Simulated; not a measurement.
Level of theory: DFT PBE, scalar-relativistic, plane waves, PAW. All cells share a 420 eV cutoff and Γ-centred k meshes spaced about 0.3 Å⁻¹ or finer (0.25 for metals, 2π included). No spin polarisation.

Structures of In7W, relaxed with PBE:

A.

```
In W
1.0
     6.31927    0.00000    0.00000
    -3.15964    5.47265    0.00000
     0.00000    0.00000    5.40414
In W
7 1
Direct
  0.99809 0.49905 0.00000
  0.50095 0.49905 0.00000
  0.50095 0.00191 0.00000
  0.16116 0.32232 0.50000
  0.16116 0.83884 0.50000
  0.67768 0.83884 0.50000
  0.66667 0.33333 0.50000
  0.00000 0.00000 0.00000
```

B.

```
In W
1.0
     3.14318    0.00000    0.00000
     0.00000    3.14318    0.00000
     0.00000    0.00000   19.97019
In W
7 1
Direct
  0.50000 0.50000 0.09885
  0.50000 0.50000 0.90115
  0.00000 0.00000 0.76977
  0.50000 0.50000 0.63445
  0.00000 0.00000 0.23023
  0.50000 0.50000 0.36555
  0.00000 0.00000 0.50000
  0.00000 0.00000 0.00000
```

C.

```
In W
1.0
     3.29000    0.00000    0.00000
     0.00000    3.29000    0.00000
     0.00000    0.00000   37.79391
In W
14 2
Direct
  0.50000 0.00000 0.53326
  0.00000 0.50000 0.46674
  0.50000 0.00000 0.40068
  0.00000 0.50000 0.73147
  0.50000 0.00000 0.66525
  0.00000 0.50000 0.86596
  0.50000 0.00000 0.79733
  0.00000 0.50000 0.06729
  0.50000 0.00000 0.93271
  0.50000 0.00000 0.13404
  0.00000 0.50000 0.20267
  0.50000 0.00000 0.26854
  0.00000 0.50000 0.33475
  0.00000 0.50000 0.59932
  0.00000 0.50000 0.98296
  0.50000 0.00000 0.01704
```

With PBE the energies per atom relative to A are: B −119 meV, C −290 meV.

**Question.** Does r2SCAN, as single points on these cells at 500 eV, keep the order?

**Answer.** The order stays C < B < A.

```tsv
cell	group	coarse PBE screen (meV/atom, to 10)	PBE, fine mesh (meV/atom)	r2SCAN at the PBE cell (meV/atom)	r2SCAN pressure (GPa)	gap PBE (eV)	gap r2SCAN (eV)
A	P-6m2	0	0	0	-2.6	0.00	0.00
B	P4/mmm	-130	-119	-113	-2.2	0.00	0.00
C	P4/nmm	-300	-290	-274	-2.0	0.00	0.00
```

Energies count from A, gaps are read on the mesh, and pressure is positive in compression.

Even the lowest cell shown lies +0.11 eV/atom against the elements' standard structures at this level. Spin–orbit coupling, which can matter for W, is left out. With atoms moved at random, C came back. A and B had no clear such test and can be saddle points.

Wall-clock times with 8 to 16 atoms in the input, where recorded: r2SCAN single point (3 runs), 44 to 96 s each; PBE cell relaxation (3 runs), 2.1 to 10 min each. They ran on one thread of Intel Xeon Platinum 8488C (Sapphire Rapids). Launch command: `dft run input.yaml --threads 1 --pin off --max-ram 2560MiB --backend cpu --events-out ev --progress --plain --runs-dir out`. This isn't a like-for-like benchmark. The hosts were shared, so the times are rough. The program was a development build.
